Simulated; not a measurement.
**VTe₄Mo (P-6m2) at 3 levels of theory**

One geometry, relaxed with PBE; plane waves with PAW potentials, scalar-relativistic unless the row names spin-orbit coupling. Collinear spin, ending at -1.0 μB a primitive cell. Gaps are the least over mesh and band path; pressure is positive in compression.

```cif
data_structure
_symmetry_space_group_name_H-M 'P 1'
_symmetry_Int_Tables_number 1
_cell_length_a 3.5775
_cell_length_b 3.5775
_cell_length_c 17.1392
_cell_angle_alpha 90.000
_cell_angle_beta 90.000
_cell_angle_gamma 120.000
_cell_volume 189.97
loop_
_atom_site_label
_atom_site_type_symbol
_atom_site_fract_x
_atom_site_fract_y
_atom_site_fract_z
_atom_site_occupancy
V1 V 0.00000 0.00000 0.00000 1
Te1 Te 0.33333 0.66667 0.39495 1
Te2 Te 0.33333 0.66667 0.89737 1
Te3 Te 0.33333 0.66667 0.10263 1
Te4 Te 0.33333 0.66667 0.60505 1
Mo1 Mo 0.00000 0.00000 0.50000 1
```

| level | cutoff (eV) | k mesh | gap (eV) | pressure (GPa) | largest moment (μB) |
| --- | --- | --- | --- | --- | --- |
| PBE | 420 | 12×12×2 | 0.07 | 0.0 | 1.00 |

**Question.** What comes out on the same cell with r2SCAN, PBE with spin-orbit coupling?

**Answer.**
| level | cutoff (eV) | k mesh | gap (eV) | pressure (GPa) | largest moment (μB) |
| --- | --- | --- | --- | --- | --- |
| r2SCAN | 500 | 12×12×2 | 0.22 | -0.4 | 1.21 |
| PBE with spin-orbit coupling | 420 | 12×12×2 | 0.01 | 0.1 | 0.92 |

The state reached may not be the lowest one. Spin-orbit coupling matters for the bands of heavy elements and enters only rows that name it. The cell holds layers, chains or molecules and no dispersion correction was added, so their binding is poorly described.

The structure comes from a generated guess; another structure or a mixture of phases may lie lower.

Cost: 4 of the runs behind this (inputs of 6 atoms) took 20 s to 4.3 min of wall time each, on 4 threads of AMD EPYC 9R45 (Zen 5). Of these: PBE cell relaxation, 20 s; r2SCAN single point, 66 s; PBE single point with spin-orbit coupling, 4.3 min. Launch command: `dft run input.yaml --threads 4 --pin off --max-ram 8192MiB --backend cpu --events-out ev --progress --plain --runs-dir out`. The times give a sense of scale, and aren't a controlled comparison. The hosts were shared, and the program was a development build.
